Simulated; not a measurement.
Method: DFT PBE, scalar-relativistic, plane waves, PAW. All cells share a 420 eV cutoff and Γ-centred k meshes spaced about 0.3 Å⁻¹ or finer (0.25 for metals, 2π included). No spin polarisation.

Relaxed structures of SnW6, with energies over the first row. Coordination counts all near atoms (those within 1.25 times the shortest distance at each site; a plus sign parts nearer from farther groups; a slash parts the counts of unlike sites).

```csv
#,form,sites,V (Å³/atom),coordination,ΔE (meV/atom)
1,P4/nmm,"Sn 2c; W 2c, 2c, 2c, 2c, 2c, 2c",17.5,"Sn 13, W 4+9/8+5/8+6",0
2,R-3,Sn 3a; W 18f,16.8,"Sn 8+6, W 8+6",185
```

A further structure, relaxed alike:

```cif
data_structure
_symmetry_space_group_name_H-M 'P 1'
_symmetry_Int_Tables_number 1
_cell_length_a 7.5012
_cell_length_b 7.5012
_cell_length_c 7.5012
_cell_angle_alpha 96.227
_cell_angle_beta 96.227
_cell_angle_gamma 141.540
_cell_volume 247.86
loop_
_atom_site_label
_atom_site_type_symbol
_atom_site_fract_x
_atom_site_fract_y
_atom_site_fract_z
_atom_site_occupancy
Sn1 Sn 0.25000 0.25000 0.00000 1
Sn2 Sn 0.75000 0.75000 0.00000 1
W1 W 0.89645 0.60355 0.50000 1
W2 W 0.10355 0.39645 0.50000 1
W3 W 0.39645 0.89645 0.29290 1
W4 W 0.60355 0.10355 0.70710 1
W5 W 0.22875 0.09962 0.32837 1
W6 W 0.40038 0.27125 0.67163 1
W7 W 0.59962 0.72875 0.32837 1
W8 W 0.77125 0.90038 0.67163 1
W9 W 0.72875 0.40038 0.12913 1
W10 W 0.90038 0.22875 0.12913 1
W11 W 0.09962 0.77125 0.87087 1
W12 W 0.27125 0.59962 0.87087 1
```

Q: Place it among the others.

A: It is the highest, 739 meV/atom above row 1, with space group I4/mcm (No. 140) and 17.7 Å³/atom. Counting all near atoms, this cell has Sn 2+8, W 6/2+11 and row 1 has Sn 13, W 4+9/8+5/8+6. Sn is surrounded by 2 Sn at 2.47 Å and 8 W at 2.79 Å; around W on a site of symmetry m2m lie 2 W at 2.64 Å, 5 W at 2.93–2.99 Å and 6 W at 3.23 Å; around W on a site of symmetry m lie 1 W at 2.43 Å, 1 W at 2.64 Å, 2 Sn at 2.79 Å, 7 W at 2.99–3.23 Å and 2 W at 3.53 Å.

Even the lowest cell shown lies +0.12 eV/atom against the elements' standard structures at this level. These runs have no spin–orbit coupling, which can matter for W. Cells relaxed within their symmetry can be saddle points. Some candidate types were left out of the draw beforehand, so a known form may be missing.

Cost: 3 of the runs behind this (PBE cell relaxation; inputs of 7 to 14 atoms) needed 8.8 to 15 min of wall time each, on one thread of Arm Neoverse V1. Launch command: `dft run input.yaml --threads 1 --pin off --max-ram 2560MiB --backend cpu --events-out ev --progress --plain --runs-dir out`. The hosts were shared, so the times are rough. The program was a development build.
